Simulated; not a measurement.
**Photoemission of Si(111) with CH3 on 25 % of the top atoms and H on the rest**

Wanted: the XPS lines and the band structure of Si(111) with CH3 on 25 % of the top atoms and H on the rest.

Calculated with an electronic-structure code; DFT, PBE, plane-wave PAW, scalar-relativistic; PAW set soft_1.

## 1. Set-up

The cell holds 35 atoms: 10 H, 1 C and 24 Si. Its edges and angles: a = 7.679 Å, b = 7.679 Å, c = 24.694 Å, α = 90.0°, β = 90.0°, γ = 60.0°. It derives from Si. How the cell was made: terminated face; group: CH3; share of top atoms: 0.25; rest: H; oxygen in back bonds: 0; lower face: H. Regions: ad, 7 atoms (1 C and 6 H); L1, 4 atoms (4 Si); L2, 4 atoms (4 Si); L3, 4 atoms (4 Si); mid, 4 atoms (4 Si); rest, 12 atoms (8 Si and 4 H). Vacuum lies along c.

## 2. Relaxing the atoms

Levels and vacuum steps follow bond lengths, so the atoms are relaxed first. 12 atoms are held to stand for the bulk. A dipole correction cancels the field between unlike faces.

Contents of input.yaml:

```yaml
crystal:
  lattice:
    - [7.6791796437, 0.0, 0.0]
    - [3.8395898218, 6.6503646517, 0.0]
    - [0.0, 0.0, 24.6937769138]
  atoms:
    - { symbol: H, position: [0.134128911, 0.0, 0.71652777] }
    - { symbol: H, position: [0.866673032, 0.133827248, 0.71652777] }
    - { symbol: H, position: [0.00050028, 0.866172752, 0.71652777] }
    - { symbol: C, position: [0.0, 0.0, 0.701949199] }
    - { symbol: H, position: [0.5, 0.0, 0.683725984] }
    - { symbol: H, position: [0.0, 0.5, 0.683725984] }
    - { symbol: H, position: [0.5, 0.5, 0.683725984] }
    - { symbol: Si, position: [0.0, 0.0, 0.628246419] }
    - { symbol: Si, position: [0.5, 0.0, 0.628246419] }
    - { symbol: Si, position: [0.0, 0.5, 0.628246419] }
    - { symbol: Si, position: [0.5, 0.5, 0.628246419] }
    - { symbol: Si, position: [0.833333333, 0.333333333, 0.596507532] }
    - { symbol: Si, position: [0.333333333, 0.333333333, 0.596507532] }
    - { symbol: Si, position: [0.833333333, 0.833333333, 0.596507532] }
    - { symbol: Si, position: [0.333333333, 0.833333333, 0.596507532] }
    - { symbol: Si, position: [0.833333333, 0.333333333, 0.501290872] }
    - { symbol: Si, position: [0.333333333, 0.333333333, 0.501290872] }
    - { symbol: Si, position: [0.833333333, 0.833333333, 0.501290872] }
    - { symbol: Si, position: [0.333333333, 0.833333333, 0.501290872] }
    - { symbol: Si, position: [0.166666667, 0.166666667, 0.469551985] }
    - { symbol: Si, position: [0.666666667, 0.166666667, 0.469551985] }
    - { symbol: Si, position: [0.166666667, 0.666666667, 0.469551985] }
    - { symbol: Si, position: [0.666666667, 0.666666667, 0.469551985] }
    - { symbol: Si, position: [0.166666667, 0.166666667, 0.374335324] }
    - { symbol: Si, position: [0.666666667, 0.166666667, 0.374335324] }
    - { symbol: Si, position: [0.166666667, 0.666666667, 0.374335324] }
    - { symbol: Si, position: [0.666666667, 0.666666667, 0.374335324] }
    - { symbol: Si, position: [0.0, 0.0, 0.342596438] }
    - { symbol: Si, position: [0.5, 0.0, 0.342596438] }
    - { symbol: Si, position: [0.0, 0.5, 0.342596438] }
    - { symbol: Si, position: [0.5, 0.5, 0.342596438] }
    - { symbol: H, position: [0.0, 0.0, 0.28347223] }
    - { symbol: H, position: [0.5, 0.0, 0.28347223] }
    - { symbol: H, position: [0.0, 0.5, 0.28347223] }
    - { symbol: H, position: [0.5, 0.5, 0.28347223] }
kpoints:
  mp_grid: { grid: [3, 3, 1] }
scf:
  occupations: { method: fermi_dirac, width: 0.02 }
  n_extra_bands: 25
hamiltonian:
  xc: pbe
  pseudopotentials: { kind: paw, paw: { folder: soft_1 } }
output:
  forces: true
  write_potential: true
  volumetric_format: []
efield:
  axis: 3
  dipole_correction: true
relax:
  f_tol: 0.03
  max_steps: 70
  constraints: [{ sites: [23, 24, 25, 26, 27, 28, 29, 30, 31, 32, 33, 34] }]
```

Launch:

```bash
$ dft run input.yaml --threads 4 --pin off --max-ram 11264MiB --backend cpu --events-out ev --progress --plain --runs-dir out
```

Numbers of over 12 decimals in the logs are rounded to 6 here.

Log:

```text
scf.n_extra_bands = 25 over 55 filled bands (N_el = 110.0): the run solves 80 bands
Engine: dft, x86_64-unknown-linux-gnu
Pseudopotentials: kind: paw
Pseudopotential: H, paw, valence charge 1, recommended cutoff 420 eV (normal), soft_1/H.paw
Pseudopotential: C, paw, valence charge 4, recommended cutoff 420 eV (normal), soft_1/C.paw
Pseudopotential: Si, paw, valence charge 4, recommended cutoff 420 eV (normal), soft_1/Si.paw
Functional definition: PBE
  parameter kappa = 0.804
  parameter beta = 0.066725
  exchange = pbe_x(kappa = kappa, mu = beta*pi^2/3)
  correlation = pbe_c(beta = beta)
Crystal: 35 atoms, lattice volume = 1261.095 Å³
Basis set: ecut = 420 eV, 24641 PW (Γ), exchange–correlation on 108×108×360 points (8 copies of the dense FFT grid, shifted against one another)
Bands: 80, of which v1, the nominal top of the filled ones, is band 55 counted from 1 (54 counted from 0)
Symmetry: 1 space group operations
Space group: P1 (ITA 1), of the structure as read, at distance tolerance 1.1e-4 Å
k-points: 5 of 9 (time reversal used)
Non-local potential: H, projectors of the file, l = 0: 2, l = 1: 1
Non-local potential: C, projectors of the file, l = 0: 2, l = 1: 2, l = 2: 1
Non-local potential: Si, projectors of the file, l = 0: 2, l = 1: 2, l = 2: 1
PAW form: soft (Blöchl's): semilocal exchange-correlation on the pseudo side does not see the compensation charge
PAW one-centre angular grid: H, 110 points (default); XC on 64 Gauss nodes
PAW one-centre angular grid: C, 110 points (default); XC on 64 Gauss nodes
PAW one-centre angular grid: Si, 110 points (default); XC on 64 Gauss nodes
Initial density: superposition of atomic densities (neutral atoms: chi_scale 0, normalization atom)
Initial wavefunctions: pseudopotential atomic-orbital guess
Functional: x = pbe(κ = 0.804, μ = 0.219515), c = pbe(β = 0.066725)
SCF iter   1: F=—  HF=-15676.493432 eV  |F-HF|=—  |Δ(HF+E_count)|=         —  Δρ=4.53e-2  dr2=2.60e1  ethr=3.10e-3  p=0.000 e·Å  D=5.01e-7 V/Å  ΔV_dip=-0.00 eV  dr2_dipole=1.97e-3  V_vac-E_F(+/−)=6.33/6.33 eV  ⟨swp⟩=9.6  Hψ=2662  notcnv=0  defer=7
efield: sawtooth ramp at fractional position 0.9500 (placed from the atoms, in the widest stretch of the axis that holds none; the zero of the levels goes with the place), width 0.1000; the density the first Hamiltonian is built on has a dipole p = 0.000 e·Å; the dipole correction subtracts the counter field D = 5.01e-7 V/Å, which shifts the + side's vacuum level by -0.00 eV against the − side's; the planar-averaged density in the ramp window peaks in size at 2.4e-6 e/Å³
preconditioner: auto → Resta (q_TF=auto, 1.817 Å⁻¹)  ε∞=2.7  [insulator: Δε(μ)=1.427 eV  Ē_g=8.447 eV  σ=0.020 eV  W_gap=1.00  n_scr=134 (ndim 8)  ℏωp=10.9 eV  f_vac=0.477  D(μ)=0.00/eV (n_scr^D=0)  ε∞_Penn≈2.7  vacuum switching on, ρ_ref=5.2e-3 e/Å³]
SCF iter   2: F=—  HF=-15669.903831 eV  |F-HF|=—  |Δ(HF+E_count)|=    6.59e0  Δρ=2.10e-2  dr2=5.33e0  ethr=3.10e-3  p=-0.013 e·Å  D=-1.82e-3 V/Å  ΔV_dip=0.04 eV  dr2_dipole=2.31e-2  V_vac-E_F(+/−)=5.63/5.58 eV  ⟨swp⟩=3.0  Hψ=961  notcnv=0  defer=94
SCF iter   3: F=—  HF=-15668.555509 eV  |F-HF|=—  |Δ(HF+E_count)|=    1.35e0  Δρ=5.07e-3  dr2=7.74e-1  ethr=3.10e-3  p=0.222 e·Å  D=3.19e-2 V/Å  ΔV_dip=-0.79 eV  dr2_dipole=9.12e-2  V_vac-E_F(+/−)=3.84/4.63 eV  ⟨swp⟩=3.2  Hψ=801  notcnv=0  defer=93
SCF iter   4: F=—  HF=-15668.470406 eV  |F-HF|=—  |Δ(HF+E_count)|=   8.51e-2  Δρ=1.59e-3  dr2=2.17e-1  ethr=7.03e-4  p=-0.003 e·Å  D=-4.98e-4 V/Å  ΔV_dip=0.01 eV  dr2_dipole=9.26e-2  V_vac-E_F(+/−)=4.15/4.14 eV  ⟨swp⟩=4.2  Hψ=1019  notcnv=0  defer=86
SCF iter   5: F=—  HF=-15668.445924 eV  |F-HF|=—  |Δ(HF+E_count)|=   2.45e-2  Δρ=9.47e-4  dr2=1.77e-2  ethr=1.97e-4  p=0.136 e·Å  D=1.95e-2 V/Å  ΔV_dip=-0.48 eV  dr2_dipole=1.45e-3  V_vac-E_F(+/−)=3.82/4.30 eV  ⟨swp⟩=4.0  Hψ=509  notcnv=0  defer=86
SCF iter   6: F=—  HF=-15668.452164 eV  |F-HF|=—  |Δ(HF+E_count)|=   6.24e-3  Δρ=4.05e-4  dr2=5.69e-3  ethr=1.61e-5  p=0.116 e·Å  D=1.66e-2 V/Å  ΔV_dip=-0.41 eV  dr2_dipole=3.06e-4  V_vac-E_F(+/−)=3.75/4.16 eV  ⟨swp⟩=3.4  Hψ=650  notcnv=0  defer=86
SCF iter   7: F=—  HF=-15668.452995 eV  |F-HF|=—  |Δ(HF+E_count)|=   8.31e-4  Δρ=9.65e-5  dr2=1.56e-4  ethr=5.17e-6  p=0.125 e·Å  D=1.79e-2 V/Å  ΔV_dip=-0.44 eV  dr2_dipole=6.87e-6  V_vac-E_F(+/−)=3.73/4.17 eV  ⟨swp⟩=2.0  Hψ=496  notcnv=0  defer=86
SCF iter   8: F=—  HF=-15668.453124 eV  |F-HF|=—  |Δ(HF+E_count)|=   1.29e-4  Δρ=2.85e-5  dr2=2.17e-5  ethr=1.42e-7  p=0.123 e·Å  D=1.76e-2 V/Å  ΔV_dip=-0.44 eV  dr2_dipole=2.07e-6  V_vac-E_F(+/−)=3.72/4.16 eV  ⟨swp⟩=2.0  Hψ=649  notcnv=0  defer=86
SCF iter   9: F=-15668.453127 eV  HF=-15668.453128 eV  |F-HF|=6.25e-7  |Δ(HF+E_count)|=   3.59e-6  Δρ=8.94e-6  dr2=1.83e-6  ethr=1.97e-8  p=0.124 e·Å  D=1.77e-2 V/Å  ΔV_dip=-0.44 eV  dr2_dipole=3.85e-8  V_vac-E_F(+/−)=3.72/4.16 eV  ⟨swp⟩=13.0  Hψ=3721  notcnv=0
SCF 1 converged in 9 iterations: F = -15668.453127 eV  dr2 = 1.83e-6
  greatest PAW one-centre occupation: 0.660 electrons in one spin orbital (limit 2), on the C atom at site 3 (counted from 0), in its partial waves of l = 0
relax step   1: F+E_penalty+E_count = -15668.45312688 eV  Δ(F+E_penalty+E_count) = +0.000e0 eV  max|allowed force component| = 2.956e0 eV/Å  Δτ_max = 0.0000 Å  (9 SCF iters, dr2 threshold 2.25e-5 eV, accepted)
Initial density: handed on by an earlier stage of this run
Initial wavefunctions: those handed on with the density
iter 1 solved again at ethr=3.79e-4 eV; its pass at ethr=3.10e-3 eV (dr2=4.17e-1 eV) is discarded
SCF iter   1: F=—  HF=-15669.085413 eV  |F-HF|=—  |Δ(HF+E_count)|=         —  Δρ=7.67e-3  dr2=4.38e-1  ethr=3.79e-4  p=0.124 e·Å  D=1.77e-2 V/Å  ΔV_dip=-0.44 eV  dr2_dipole=1.80e-3  V_vac-E_F(+/−)=3.70/4.13 eV  ⟨swp⟩=1.2  Hψ=1751  notcnv=0  defer=80
efield: sawtooth ramp at fractional position 0.9500 (handed on by an earlier solve), width 0.1000; the density the first Hamiltonian is built on has a dipole p = 0.124 e·Å; the dipole correction subtracts the counter field D = 1.77e-2 V/Å, which shifts the + side's vacuum level by -0.44 eV against the − side's; the planar-averaged density in the ramp window peaks in size at 2.8e-6 e/Å³
preconditioner: auto → Resta (q_TF=auto, 1.817 Å⁻¹)  ε∞=2.8  [insulator: Δε(μ)=1.094 eV  Ē_g=8.171 eV  σ=0.020 eV  W_gap=1.00  n_scr=134 (ndim 8)  ℏωp=11.0 eV  f_vac=0.503  D(μ)=0.00/eV (n_scr^D=0)  ε∞_Penn≈2.8  vacuum switching on, ρ_ref=4.8e-3 e/Å³]
[...]
SCF iter   3: F=—  HF=-15669.126821 eV  |F-HF|=—  |Δ(HF+E_count)|=   1.49e-7  Δρ=5.18e-6  dr2=7.08e-7  ethr=9.80e-10  p=0.071 e·Å  D=1.02e-2 V/Å  ΔV_dip=-0.25 eV  dr2_dipole=2.21e-7  V_vac-E_F(+/−)=3.87/4.12 eV  ⟨swp⟩=2.0  Hψ=413  notcnv=0  defer=91
SCF iter   4: F=-15669.126821 eV  HF=-15669.126821 eV  |F-HF|=2.27e-8  |Δ(HF+E_count)|=   1.06e-8  Δρ=7.19e-7  dr2=1.12e-8  ethr=9.09e-11  p=0.071 e·Å  D=1.02e-2 V/Å  ΔV_dip=-0.25 eV  dr2_dipole=3.31e-10  V_vac-E_F(+/−)=3.87/4.12 eV  ⟨swp⟩=9.0  Hψ=2792  notcnv=0
SCF 9 converged in 4 iterations: F = -15669.126821 eV  dr2 = 1.12e-8
relax step   9: F+E_penalty+E_count = -15669.12682082 eV  Δ(F+E_penalty+E_count) = -1.647e-6 eV  max|allowed force component| = 1.604e-2 eV/Å  Δτ_max = 0.0000 Å  (4 SCF iters, accepted)
NSCF: frozen V_eff on 5 k-points
the band table was solved once a step of the walk had ended and its energy, with any forces and stress, was formed, with the checks that follow a solve (2990 applications of the Hamiltonian). They found nothing against the state; the energy, forces and stress were not computed again (output.eigenvalues in the input reference)
WARN: The output density's exchange-correlation potential varies sharply where the density is thin. Do not read a vacuum level from v_tot or v_xc, or from such a field of the output density. On a cell that repeats whose density bears no net charge and no dipole along the vacuum's axis use v_es (v_loc + v_h of the components); under efield.dipole_correction with no amplitude use v_es + v_field, which holds any externa [...]
SCF converged after 4 iterations
Free energy (F): -15669.126821 eV
Harris-Foulkes:  -15669.126821 eV  (|F-HF|=2.27e-8)
Internal energy: -15669.126821 eV  (E = F + TS)
E sigma→0 (E₀):  -15669.126821 eV
Fermi energy:    0.277758 eV
Dipole field:    D = 0.010179 V/Å  (p = 0.070939 e·Å, saw-weighted, corrected)
Work function:   Φ+ = 3.8719 eV   Φ− = 4.1233 eV
Levels:          The Fermi level and band energies are counted from a zero that moves with the ramp; work functions are not
--- Per-component energies (eV) ---
  E_band       = -588.951819
  E_kinetic    = 1197.662594
  E_local      = -29115.385534  (includes V_loc(G=0)·N_el)
  E_nonlocal   = 577.039330
  E_hartree    = 14060.462679
  E_xc         = -1487.853253
  E_vxc        = -1314.046752  (∫ρ·V_xc dr)
  E_paw        = -12385.361015  (= ΣΔE_a)
  E_vpaw       = -55.172012  (= ΣTr[D̂ρ^β])
  E_aug_tail   = -0.009232  (compensation charges beyond the density's cutoff)
  E_efield     = 0.000361  (sawtooth field / dipole correction)
  E_vefield    = 0.031683  (∫n·V_field dr)
  E_ewald      = 11484.317250
  E_smearing   = -0.000000  (= −TS)
  E_closure    = -0.000000  (closes the sum)
  Σ components = -15669.126821   (vs F -15669.126821, Δ=0.00e0)
--- Forces (eV/Å), atoms counted from 1 ---
  atom   1  H     -0.01474568    -0.00674420     0.00016381
  atom   2  H      0.01328680    -0.00949849     0.00000209
  atom   3  H      0.00140599     0.01604238     0.00011681
  atom   4  C      0.00014162     0.00025017    -0.01259289
  atom   5  H     -0.00012973     0.00068066     0.00161587
  atom   6  H      0.00063405    -0.00023101     0.00161587
  atom   7  H     -0.00048887    -0.00046389     0.00161847
  atom   8  Si    -0.00013850    -0.00003552     0.01268650
  atom   9  Si     0.00063040     0.00011505    -0.00173197
  atom  10  Si    -0.00018569    -0.00059241    -0.00170835
  atom  11  Si    -0.00046377     0.00050314    -0.00170638
  atom  12  Si    -0.00049469    -0.00094293    -0.00025104
  atom  13  Si     0.00000281     0.00000383     0.00013656
  atom  14  Si     0.00108884     0.00004627    -0.00039001
  atom  15  Si    -0.00057361     0.00090036    -0.00022973
  atom  16  Si    -0.00018473     0.00115193    -0.00114227
  atom  17  Si    -0.00001633    -0.00000119    -0.00013241
  atom  18  Si    -0.00091903    -0.00075950    -0.00111863
  atom  19  Si     0.00111120    -0.00040432    -0.00114894
  atom  20  Si    -0.00012427    -0.00028319     0.00058156
  atom  21  Si     0.00030970     0.00001123     0.00058054
  atom  22  Si    -0.00018313     0.00025868     0.00059088
  atom  23  Si     0.00000567     0.00001125    -0.00075757
  atom  24  Si    -0.00098513    -0.00083949    -0.08086365
  atom  25  Si     0.00123735    -0.00044600    -0.08084413
  atom  26  Si    -0.00024283     0.00127570    -0.08085412
  atom  27  Si     0.00002710    -0.00000851    -0.05194543
  atom  28  Si    -0.00000154     0.00000242     0.84693449
  atom  29  Si    -0.00008995    -0.00002375     0.84854194
  atom  30  Si     0.00001795     0.00008962     0.84852761
  atom  31  Si     0.00006260    -0.00006174     0.84854841
  atom  32  H      0.00000232    -0.00000174    -0.77374511
  atom  33  H      0.00006351    -0.00031606    -0.77372113
  atom  34  H     -0.00030007     0.00010274    -0.77372283
  atom  35  H      0.00024449     0.00021028    -0.77372069
  max |Σ_I F_I| component: 6.59e-5 eV/Å
--- Band table (eV; the first three rows and the last of 5) ---
  k-point 0: bands = [... 51 lower, -0.7205, -0.7205, -0.2795, -0.2795, 0.8393, 0.8393, 0.8541, 1.3773, ... 21 higher]
  k-point 1: bands = [... 51 lower, -1.5145, -1.3174, -1.2179, -0.6789, 0.9885, 1.6012, 1.6973, 1.7461, ... 21 higher]
  k-point 2: bands = [... 51 lower, -1.5145, -1.3174, -1.2179, -0.6789, 0.9885, 1.6012, 1.6973, 1.7461, ... 21 higher]
  k-point 4: bands = [... 51 lower, -2.1470, -1.4685, -1.4571, -1.4354, 2.0905, 2.2597, 2.2922, 2.2959, ... 21 higher]
--- Relaxed structure (9 steps of the walk, 9 accepted, 0 SCFs on fresh bases) ---
  F+E_penalty+E_count = -15669.12682082 eV   max|allowed force component| = 1.604e-2 eV/Å
  atoms:
    - { symbol: H, position: [0.079861, 0.074911, 0.724194] }
    - { symbol: H, position: [0.845254, 0.079843, 0.724199] }
    - { symbol: H, position: [0.074933, 0.845235, 0.724197] }
    - { symbol: C, position: [1.1673472569711629e-5, -4.613243429185194e-6, 0.708645] }
    - { symbol: H, position: [0.499645, 0.000612878, 0.689799] }
    - { symbol: H, position: [0.000618251, 0.499738, 0.689799] }
    - { symbol: H, position: [0.499738, 0.499648, 0.689799] }
    - { symbol: Si, position: [5.319542540927072e-6, -2.1621792306876142e-6, 0.631629] }
    - { symbol: Si, position: [0.500197, -0.000559017, 0.628783] }
    - { symbol: Si, position: [-0.00055602, 0.500362, 0.628783] }
    - { symbol: Si, position: [0.500366, 0.500194, 0.628783] }
    - { symbol: Si, position: [0.834540, 0.331095, 0.598001] }
    - { symbol: Si, position: [0.333335, 0.333332, 0.597859] }
    - { symbol: Si, position: [0.834369, 0.834536, 0.598002] }
    - { symbol: Si, position: [0.331101, 0.834365, 0.598000] }
    - { symbol: Si, position: [0.833511, 0.333014, 0.502344] }
    - { symbol: Si, position: [0.333335, 0.333333, 0.502218] }
    - { symbol: Si, position: [0.833476, 0.833510, 0.502345] }
    - { symbol: Si, position: [0.333016, 0.833474, 0.502344] }
    - { symbol: Si, position: [0.166653, 0.166631, 0.469905] }
    - { symbol: Si, position: [0.666718, 0.166652, 0.469906] }
    - { symbol: Si, position: [0.166631, 0.666716, 0.469906] }
    - { symbol: Si, position: [0.666668, 0.666666, 0.470056] }
    - { symbol: Si, position: [0.166667, 0.166666667, 0.374335324] }
    - { symbol: Si, position: [0.666667, 0.166666667, 0.374335324] }
    - { symbol: Si, position: [0.166666667, 0.666666667, 0.374335324] }
    - { symbol: Si, position: [0.666666667, 0.666666667, 0.374335324] }
    - { symbol: Si, position: [0.0, 0.0, 0.342596438] }
    - { symbol: Si, position: [0.5, 0.0, 0.342596438] }
    - { symbol: Si, position: [0.0, 0.5, 0.342596438] }
    - { symbol: Si, position: [0.5, 0.5, 0.342596438] }
    - { symbol: H, position: [0.0, 0.0, 0.28347223] }
    - { symbol: H, position: [0.5, 0.0, 0.28347223] }
    - { symbol: H, position: [0.0, 0.5, 0.28347223] }
    - { symbol: H, position: [0.5, 0.5, 0.28347223] }
```

It took 1.9 min on 4 threads of Intel Xeon at 2.70GHz, shared host; peak memory 2.3 GiB; 7.1 min of CPU time.

The steps of the relaxation:

```csv
step,energy less that of the first step (eV),largest force component (eV/Å)
1,0.0000,2.9558
2,-0.5413,1.1339
3,-0.6484,0.6960
4,-0.6710,0.1612
5,-0.6729,0.0107
6,-0.6729,0.0094
7,-0.6733,0.0812
8,-0.6737,0.0162
9,-0.6737,0.0160
```

The atoms that moved most (Å):

```csv
atom,dx,dy,dz,length
H2,-0.372,-0.359,0.189,0.550
H1,-0.129,0.498,0.189,0.548
H3,0.491,-0.139,0.189,0.545
C4,0.000,0.000,0.165,0.165
H6,0.004,-0.002,0.150,0.150
H5,0.000,0.004,0.150,0.150
H7,-0.003,-0.002,0.150,0.150
Si8,0.000,0.000,0.084,0.084
```

Numbers from this step:

* free energy: -15669.1268 eV
* Fermi energy: 0.2778 eV
* symmetry operations: 1
* gap on the k-mesh: 1.119 eV
* ionisation potential, upper face: 4.429 eV
* upper vacuum level less the lowest empty level (Kohn–Sham affinity): 3.311 eV
* ionisation potential, lower face: 4.680 eV

The relaxation ends 19 meV an atom lower, with a largest force component of 0.016 eV/Å on the free atoms.

[end of part 1 of 4]

[Logs are printed without paths, hosts, clocks, repeated set-up lines and the standing remarks that a program may print on its own settings, such as how far it seeks lower states.]

[Hosts, paths, dates, database ids (printed as entryN), source tags and the programs' standing remarks are cut or masked in the printed files.]

[Maps of the electrostatic potential energy from the program leave out the sawtooth potential of an applied field or a dipole correction, so their vacuum need not be flat; work functions include it.]
